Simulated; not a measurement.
## Energy ranking of Ca3SiSe structures

Theory: DFT PBE, scalar-relativistic, plane waves, PAW. Settings: cutoff 420 eV, Γ-centred meshes spaced at most about 0.3 Å⁻¹, and about 0.25 Å⁻¹ or finer for metals (2π included), Gaussian smearing. No spin polarisation.

Formation energies are uncorrected and refer to the elements' standard structures at the same level.

These are static total energies at zero pressure. Larger cells and other orderings weren't all tried, so the list isn't exhaustive. No dispersion correction is applied, so the spacing and binding between layers, chains or molecules are poorly described (P-31m), and this can change margins and order among such cells. Kohn–Sham gaps at this level usually fall short of measured ones. A magnetic state wasn't ruled out in cells without spin, among them P4mm, P6/mmm. The reference form of Se is held partly by dispersion forces, which this level lacks.

Invented guesses were relaxed alike, and ends that match in structure were merged. ΔE counts from the first row. Coordination counts Se or Si atoms around Ca (for each partner element, those within 1.25 times its shortest distance or 1.15 times the sum of covalent radii, where it is the nearest in units of that sum or under 1.3; a plus sign parts groups by distance over the sum of covalent radii; the shortest distance is added where it exceeds 1.18 times the sum of covalent radii; a slash parts the counts of unlike sites). The ends were matched against large subsets of the Crystallography Open Database and the Materials Project, so a missing match doesn't prove that a structure is unreported.

| # | reached from | type and space group | atoms | Å³/atom | coordination | ΔE (meV/atom) | gap on mesh (eV) | in databases |
| --- | --- | --- | --- | --- | --- | --- | --- | --- |
| 1 | Mg3BiSb type (P3m1) | P3m1 (No. 156) | 5 | 28.5 | Ca 4+1/5/6 | 0 | 0.59 | no match |
| 2 | BaTiO3 type (Amm2) | Amm2 (No. 38) | 5 | 36.0 | Ca 3/4 | 225 | 0.09 | no match |
| 3 | HgAsO3 type (P-31m) | P-31m (No. 162) | 10 | 62.6 | Ca 3 | 259 | 0.47 | no match |
| 4 | random cell | P4mm (No. 99) | 5 | 28.3 | Ca 4/8 from 3.5 Å | 322 | 0.00 | no match |
| 5 | random cell | P6/mmm (No. 191) | 5 | 38.6 | Ca 2 | 1186 | 0.00 | no match |

The lowest: Space group P3m1 (No. 156), trigonal, a = 5.047 Å, c = 6.464 Å. Ca on its first site is surrounded by 3 Si at 3.12 Å, 3 Se at 3.38 Å, 3 Ca at 3.42 Å and 3 Ca at 3.70 Å; Ca on its second site is surrounded by 3 Se at 2.97 Å, 1 Si at 3.05 Å, 1 Si at 3.41 Å and 6 Ca at 3.70–3.77 Å; Ca on its third site has 1 Se at 2.96 Å, 3 Si at 2.99 Å, 3 Ca at 3.42 Å, 1 Se at 3.51 Å and 3 Ca at 3.77 Å; Si has 7 Ca at 2.99–3.12 Å and 1 Ca at 3.41 Å; around Se lie 4 Ca at 2.96–2.97 Å and 4 Ca at 3.38–3.51 Å. Its energy over the elements is −0.938 eV/atom. Whether it is stable depends on the other phases of the system, which aren't compared here. An observed structure of this formula, if there is one, may be missing.

```
Ca Si Se
1.0
     5.04750    0.00000    0.00000
    -2.52375    4.37126    0.00000
     0.00000    0.00000    6.46439
Ca Si Se
3 1 1
Direct
  0.00000 0.00000 0.96660
  0.33333 0.66667 0.32020
  0.66667 0.33333 0.68908
  0.33333 0.66667 0.79236
  0.66667 0.33333 0.23176
```

The second: Space group Amm2 (No. 38), orthorhombic, a = 5.495 Å, b = 7.709 Å, c = 8.497 Å. Around Ca on a site of symmetry m lie 1 Si at 2.81 Å, 1 Si at 2.98 Å, 2 Se at 3.31 Å and 1 Ca at 3.36 Å; Ca on a site of symmetry mm2 is surrounded by 2 Si at 2.77 Å and 1 Se at 2.89 Å; Si has 4 Ca at 2.77–2.81 Å and 2 Ca at 2.98 Å; Se is surrounded by 1 Ca at 2.89 Å and 4 Ca at 3.31 Å. Counting Se or Si atoms around Ca, the first has Ca 4+1/5/6 and the second has Ca 3/4. Cells relaxed within their symmetry can be saddle points. Some types were kept out of the candidates beforehand, so the set may lack a known form.
